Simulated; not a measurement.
An ordered 4-atom cell of KRbF2 on the rocksalt lattice (R-3m), relaxed with r2SCAN. Space group R-3m (No. 166), trigonal; conventional cell a = 3.866 Å, c = 19.036 Å, 20.53 Å³ an atom. K is surrounded by 6 F at 2.69 Å; Rb is surrounded by 6 F at 2.79 Å; F is surrounded by 3 K at 2.69 Å and 3 Rb at 2.79 Å.

The questions ask for values computed with an electronic-structure code on this geometry. Simulation only: non-magnetic, and no claim that this is the phase found in nature.

Given (8×8×8 mesh): r2SCAN gives an indirect gap of 6.646 eV, from F to Γ; the least direct gap is 6.650 eV at Γ. Least and direct gap differ so little that the kind isn't settled.

(1) What does PBE give for the gap (8×8×8 mesh)?

(2) What does PBE+SOC give for the gap (8×8×8 mesh)?

(3) How does the gap change from r2SCAN to HSE06 (6×6×6)?

(4) What does PBE0 give for the gap (6×6×6 mesh)?

(5) What does G0W0@PBE with 245 empty bands, a screening cutoff of 120 eV and a 4×4×4 mesh give?

(6) Roughly how does the cost of the PBE0 run (6×6×6) compare with r2SCAN's (8×8×8)?

(7) How do the levels compare, in gap and in cost?

Answers

(1) The PBE gap is direct at Γ: 6.00 eV. The gap differs by -0.65 eV from r2SCAN's.

(2) With PBE+SOC the valence top lies at F and the conduction bottom at Γ, 5.97 eV higher; the smallest vertical gap, at Γ, is 5.98 eV. Least and direct gap differ so little that the kind isn't settled. Spin-orbit coupling itself accounts for -0.02 eV. The gap differs by -0.68 eV from r2SCAN's.

(3) With HSE06 the valence top lies at F and the conduction bottom at Γ, 7.96 eV higher; the smallest vertical gap, at Γ, is 7.97 eV. Least and direct gap differ so little that the kind isn't settled. The gap differs by +1.31 eV from r2SCAN's.

(4) PBE0 gives an indirect gap of 8.73 eV, from F to Γ; the least direct gap is 8.74 eV at Γ. Least and direct gap differ so little that the kind isn't settled. The gap differs by +2.08 eV from r2SCAN's.

(5) 9.20 eV (the shift on the mesh added to PBE's least gap). G0W0 moves the gap on the mesh from 6.00 eV (PBE) to 9.20 eV (direct at Γ). Renormalisation factors Z lie between 0.78 and 0.89. G0W0 values are finite-basis, finite-mesh values.

(6) About 17 times as much (6 core-minutes against 22 core-seconds, on 2 threads of Arm Neoverse V1, on a shared host).

(7) r2SCAN covers 33 % of the step from PBE to HSE06, while HSE06 needs about 16 times r2SCAN's cost (on a coarser mesh). Spin-orbit coupling moves the least or the direct gap by up to 0.02 eV, so it can be left out where a tenth of an eV counts. Direct and least gap lie within 0.04 eV at some levels, so the kind of gap isn't settled.

Only the levels marked +SOC include spin-orbit coupling.
